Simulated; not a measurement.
# What a trial cell of Re3P relaxes into

All numbers below come from DFT PBE, scalar-relativistic, plane waves, PAW. Cutoff 420 eV, Γ-centred k mesh, Gaussian smearing, no spin polarisation in the final step.

Re3P was placed on the Na3As structure type (P6_3/mmc, No. 194), with P in place of As, Re in place of Na, at a guessed volume.

```xyz
8
Lattice="4.5184 0.0000 0.0000 -2.2592 3.9130 0.0000 0.0000 0.0000 7.8937" Properties=species:S:1:pos:R:3 pbc="T T T"
Re    0.0000    0.0000    1.9734
Re    0.0000    0.0000    5.9203
Re    0.0000    2.6087    4.6044
Re    2.2592    1.3043    0.6575
Re    0.0000    2.6087    7.2362
Re    2.2592    1.3043    3.2893
P     0.0000    2.6087    1.9734
P     2.2592    1.3043    5.9203
```

Steps on the 6×6×2 mesh (8 atoms). 8 of 10 steps are shown, and the free energy counts from the last. Trial steps that were taken back and renewals of the plane-wave basis can be among the rows.

| step | ΔF (meV/atom) | V (Å³/atom) | P (GPa) | largest force component (eV/Å) |
| --- | --- | --- | --- | --- |
| 1 | 370.4 | 17.45 | -30.39 | 0.548 |
| 2 | 73.2 | 15.32 | -8.75 | 1.350 |
| 3 | 27.4 | 14.34 | 8.86 | 0.707 |
| 4 | 10.9 | 14.67 | 2.32 | 0.465 |
| 5 | 5.6 | 14.79 | 0.23 | 0.357 |
| 6 | 1.1 | 14.90 | -0.94 | 0.064 |
| 7 | -1.3 | 14.85 | 0.10 | 0.105 |
| 10 | 0.0 | 14.84 | 0.10 | 0.001 |

A final relaxation ran on a 12×12×6 mesh. The relaxed crystal, P6_3/mmc (No. 194):

```
Re P
1.0
     4.33905    0.00000    0.00000
    -2.16953    3.75773    0.00000
     0.00000    0.00000    7.26054
Re P
6 2
Direct
  0.00000 0.00000 0.25000
  0.00000 0.00000 0.75000
  0.33333 0.66667 0.56359
  0.66667 0.33333 0.06359
  0.33333 0.66667 0.93641
  0.66667 0.33333 0.43641
  0.33333 0.66667 0.25000
  0.66667 0.33333 0.75000
```

```json
{"Volume per atom": "14.80 Å³", "Density": "16.54 g/cm³", "Energy over the elements": "0.63 eV/atom", "Gap on the 12×12×6 mesh": "0 eV (a metal)"}
```

Formation energies are uncorrected and refer to the elements' standard structures at the same level.

The final run used a 12×12×6 mesh on its 8-atom cell and 0.10 eV smearing. The k mesh leaves about 4 meV/atom of noise in metals. Spin–orbit coupling is left out.

Symmetry constrained the relaxation, so the result can be a saddle point.

Cost: 4 runs of about 4.9 core-minutes in all, on Arm Neoverse V2 (shared hosts).